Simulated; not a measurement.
## VN, relaxation

Launch command:

```bash
dft run input.yaml --threads 2 --pin off --max-ram 4096MiB --backend cpu --events-out ev --progress --plain --runs-dir out
```

Input:

```yaml
crystal:
  lattice:
    - [0.0, 2.08829778, 2.08829778]
    - [2.08829778, 0.0, 2.08829778]
    - [2.08829778, 2.08829778, 0.0]
  atoms:
    - { symbol: V, position: [0.0, 0.0, 0.0], spin: 2.0 }
    - { symbol: "N", position: [0.5, 0.5, 0.5] }
  symmetry: { detect: false, time_reversal: true }
kpoints:
  mp_grid: { grid: [10, 10, 10], shift: [0, 0, 0] }
magnetization:
  spin_polarized: true
scf:
  occupations: { method: gaussian, width: 0.0665 }
  lower_state_search: "off"
hamiltonian:
  pseudopotentials: { kind: paw }
  xc: r2scan
  hubbard:
    projectors: all-electron-ortho-atomic
    sites: [{ species: V, l: d, u_eff: 2.71 }]
basis:
  ecutwfc: 500
  fft_grid_basis: typed
relax:
  max_steps: 60
  cell: { p_target: 0.0 }
output:
  forces: true
  stress: true
  eigenvalues: true
  bader: true
  populations: true
  elf: true
  write_potential: true
  volumetric_format: npy
  dos:
    e_range: [-12, 8]
    de: 0.05
    projected: { site_lists: { "N": ["N"], V: [V] } }
  write_density: true
checkpoint:
  read: saved_state
```

Origin of the cell: a known structure type with other elements, at an estimated volume, so it need not be a known compound.

The saved state is a converged single point of the same cell, with its larger moments on V1 up.

The program first moved the atoms by about 0.01 Å at random, to leave a saddle point that the symmetry would hold.

Output (shortened):

```
V: projections on atomic orbitals take those of the free atom [Ne] 3s2 3p6 3d3 4s2, of charge +0.00 (hamiltonian.pseudopotentials.projection_atoms); the dataset's partial waves leave at most […]
N: projections on atomic orbitals take those of the free atom [He] 2s2 2p3, of charge +0.00 (hamiltonian.pseudopotentials.projection_atoms); the dataset's partial waves leave at most 9.3e-9 o […]
the start keeps a symmetry that the run doesn't impose, so 2 atoms are moved at random by 1.00e-2 Å, to let the relaxation leave a saddle point. relax.escape_saddle: false keeps them in place
Pseudopotentials: kind: paw
Pseudopotential: V, paw, valence charge 13, recommended cutoff 500 eV (meta_gga), V.paw
Pseudopotential: N, paw, valence charge 5, recommended cutoff 500 eV (meta_gga), N.paw
Functional definition: r2SCAN
  exchange = r2scan_x(k0 = k0, k1 = k1, a1 = a1)
  correlation = r2scan_c
Crystal: 2 atoms, lattice volume = 18.214 Å³
Basis set: ecut = 500 eV, 459 PW (Γ), exchange–correlation on 96×96×96 points (64 copies of the dense FFT grid, shifted against one another)
[… 11 lines left out …]
Starting moments: Σ|m| = 2 μB on 1 of 2 sites; this step starts from the density that it was given
Functional: x = r2scan, c = r2scan; τ floored in thin density (d = 2e-4 eV/Å³)
SCF iter   1: F=-3302.010697 eV  HF=-3301.838946 eV  Δρ=1.26e-2  dr2=1.59e-3  dr2_τ=3.08e-3  dr2_m=9.47e-3  M=1.973 μB ∫|m|=1.993 μB
SCF iter   2: F=-3302.021520 eV  HF=-3302.007999 eV  Δρ=4.78e-3  dr2=8.12e-4  dr2_τ=6.88e-4  dr2_m=1.47e-4  M=1.978 μB ∫|m|=1.997 μB  κ⁻¹=1.0e0(r=1)
SCF iter   3: F=-3302.022025 eV  HF=-3302.019881 eV  Δρ=1.67e-3  dr2=1.25e-4  dr2_τ=9.73e-5  dr2_m=1.01e-5  M=1.978 μB ∫|m|=1.998 μB  κ⁻¹=3.2e-1(r=2)
SCF iter   4: F=-3302.022135 eV  HF=-3302.022105 eV  Δρ=1.26e-4  dr2=1.79e-6  dr2_τ=4.82e-7  dr2_m=3.11e-7  M=1.979 μB ∫|m|=1.998 μB  κ⁻¹=3.9e-2(r=3)
SCF iter   5: F=-3302.022136 eV  HF=-3302.022125 eV  Δρ=6.44e-5  dr2=5.51e-7  dr2_τ=8.23e-8  dr2_m=8.43e-8  M=1.979 μB ∫|m|=1.999 μB
SCF iter   6: F=-3302.022137 eV  HF=-3302.022130 eV  Δρ=4.60e-5  dr2=2.54e-7  dr2_τ=4.21e-8  dr2_m=2.73e-8  M=1.979 μB ∫|m|=1.999 μB  κ⁻¹=1.0e0(r=1)
SCF iter   7: F=-3302.022138 eV  HF=-3302.022137 eV  Δρ=1.61e-5  dr2=7.94e-8  dr2_τ=1.85e-9  dr2_m=1.19e-9  M=1.979 μB ∫|m|=1.999 μB  κ⁻¹=2.0e-2(r=2)
SCF iter   8: F=-3302.022138 eV  HF=-3302.022138 eV  Δρ=9.33e-6  dr2=2.02e-8  dr2_τ=1.06e-9  dr2_m=6.93e-10  M=1.979 μB ∫|m|=1.999 μB
relax step   1: F+E_penalty+E_count = -3302.020413 eV  Δ(F+E_penalty+E_count) = +0.000e0 eV  max|allowed force component| = 1.618e-1 eV/Å  Δτ_max = 0.0000 Å  P = +21.156 GPa  Ω = 18.214 Å³  ( […]
relax step   2: F+E_penalty+E_count = -3302.098480 eV  Δ(F+E_penalty+E_count) = -7.807e-2 eV  max|allowed force component| = 1.068e-1 eV/Å  Δτ_max = 0.0017 Å  P = +5.745 GPa  Ω = 19.159 Å³  e […]
relax step   3: F+E_penalty+E_count = -3302.107309 eV  Δ(F+E_penalty+E_count) = -8.829e-3 eV  max|allowed force component| = 6.950e-2 eV/Å  Δτ_max = 0.0023 Å  P = +0.192 GPa  Ω = 19.596 Å³  e […]
relax step   4: F+E_penalty+E_count = -3302.107929 eV  Δ(F+E_penalty+E_count) = -6.193e-4 eV  max|allowed force component| = 5.372e-2 eV/Å  Δτ_max = 0.0013 Å  P = -0.107 GPa  Ω = 19.615 Å³  e […]
relax step   5: F+E_penalty+E_count = -3302.108203 eV  Δ(F+E_penalty+E_count) = -2.744e-4 eV  max|allowed force component| = 5.030e-3 eV/Å  Δτ_max = 0.0046 Å  P = -0.003 GPa  Ω = 19.605 Å³  e […]
relax step   6: F+E_penalty+E_count = -3302.109380 eV  Δ(F+E_penalty+E_count) = -1.177e-3 eV  max|allowed force component| = 4.970e-3 eV/Å  Δτ_max = 0.0000 Å  P = +0.018 GPa  Ω = 19.605 Å³  stress off target by 2.63e-2 GPa […]
WARN: the relaxation ended near the 48 symmetry operations of its rattled start. A stable structure does so, and so can a saddle point along a move or strain that wasn't checked. `relax.rando […]
SCF 7 converged in 13 iterations: F = -3302.109380 eV  dr2 = 5.03e-12
basis re-selected at this cell: Δ(F+E_penalty+E_count) = -1.177e-3 eV, ΔP = +0.020 GPa vs the last step (what re-selecting the basis moved, of the pressure what is left beyond the Pulay corre […]
SCF converged after 13 iterations
Stability not checked: this state was not tested for a lower state beside it, because the mixer in use, unlike msr1, does not test its closes by its own steps (another_mixer; see scf.mixing.algorithm and scf.lower_state_search)
Magnetization: 1.9938 μB (9.9969 up, 8.0031 down)
Absolute magnetization: 2.0314 μB (∫|ρ↑−ρ↓|, with the PAW one-centre terms)
Spin contamination: 0.0162 ħ² per cell (⟨S²⟩ above its minimum at these occupations)
Per-site moments (μB) at R_I (Å): [(1.633655, 0.882365), (-0.000851, 0.882365)]
Free energy (F): -3302.109380 eV
Harris-Foulkes:  -3302.109380 eV  (|F-HF|=2.23e-11)
Internal energy: -3302.109181 eV  (E = F + TS)
E sigma→0 (E₀):  -3302.109281 eV
Entropy (-TS):   -0.000199 eV (-0.100 meV/atom)
Fermi energy:    15.439420 eV
--- Per-component energies (eV) ---
  E_band       = -153.924004
  E_kinetic    = 466.328913
  E_local      = -1053.534157  (includes V_loc(G=0)·N_el)
  E_nonlocal   = 0.993502
  E_hartree    = 454.947010
  E_xc         = -186.582155
  E_vxc        = -268.402747  (∫ρ·V_xc dr)
  E_hubbard    = 1.595862  (on-site DFT+U / exact-exchange correction)
  E_vhub       = -1.432164  (the Hubbard potential's part of the band-sum identity)
  E_paw        = -1251.127301  (= ΣΔE_a)
  E_vpaw       = -224.548345  (= ΣTr[D̂ρ^β])
  E_aug_tail   = 0.000219  (compensation charges beyond the density's cutoff)
  E_vtau       = 16.776760  (kinetic-family band-sum trace: ∫τ·v_τ [+ j·A + Jᵃ·Aᵃ] dr)
  E_ewald      = -1734.435728
  E_core_change = -0.295345  (= ΣΔE_core)
  E_smearing   = -0.000199  (= −TS)
  Σ components = -3302.109380   (vs F -3302.109380, Δ=0.00e0)
--- Forces (eV/Å), atoms counted from 1 ---
  atom   1  V     -0.004130     0.001101    -0.004973
  atom   2  N      0.004124    -0.001095     0.004967
  max |Σ_I F_I| component: 6.05e-6 eV/Å
--- Stress (GPa, compression-positive) ---
        0.016907       0.004135      -0.003114
        0.004109       0.015876       0.007975
       -0.003111       0.007998       0.020160
  P = ⅓ Tr σ = 0.0176 GPa (0.176 kbar)
Occupation matrices written to <dir>
--- Relaxed structure (5 steps of the walk, 5 accepted, 1 SCFs on fresh bases) ---
  F+E_penalty+E_count = -3302.109380 eV   max|allowed force component| = 4.970e-3 eV/Å   (the final SCF, on the basis selected at the relaxed cell)
  cell:  # Å, volume = 19.6052 Å³
    - [-4.061e-6, 2.133829, 2.133785]
    - [2.146535, -0.012700, 2.146480]
    - [2.133868, 2.133858, -3.275e-5]
  atoms:
    - { symbol: V, position: [-0.000216, 0.001003, -0.000116] }
    - { symbol: N, position: [0.499870, 0.500407, 0.500031] }
--- Löwdin populations: 2 sites ---
  site symbol       q [e]    m [muB]
     0      V     11.8300     2.0077
     1      N      6.0846    -0.0189
  spilling = 0.004745 (of n_electrons = 18.000000)
--- Bader charges: 2 sites ---
  site symbol  charge [e]  shift [e]    m [muB]
     0      V      1.7697     0.0014     1.8776
     1      N     -1.7697     0.0014     0.1163
  estimated error of the sums over rays = 5.0e-4 e
```

Before:

Space group Fm-3m (No. 225); the run's cell has a = 2.953 Å, b = 2.953 Å, c = 2.953 Å, α = 60.00°, β = 60.00°, γ = 60.00°. Shortest distances: N–V 2.09 Å, V–V 2.95 Å, N–N 2.95 Å.

After:

Space group R-3m (No. 166); the run's cell has a = 3.018 Å, b = 3.036 Å, c = 3.018 Å, α = 60.20°, β = 60.00°, γ = 60.20°. Shortest distances: N–V 2.14 Å, V–V 3.02 Å, N–N 3.02 Å.

- Free energy lowered by: 44.5 meV/atom
- Volume change: 7.64 %
- Final pressure: 0.02 GPa
- Relaxation steps listed: 6
- Gap on the mesh: none (metal)
- Site moments at the end (small spheres, which read low): V1 +1.6 μB
- Total moment: 1.99 μB

Caveats: the displaced walk ended near the symmetry of the start; the magnetic state was chosen at the start cell and may not be the lowest after relaxing; the program displaced the start to leave a saddle point.

The run took 3.6 min on 2 threads of AMD EPYC 7B13 (Zen 3), on a shared host, peak memory 0.86 GiB, from a saved density.
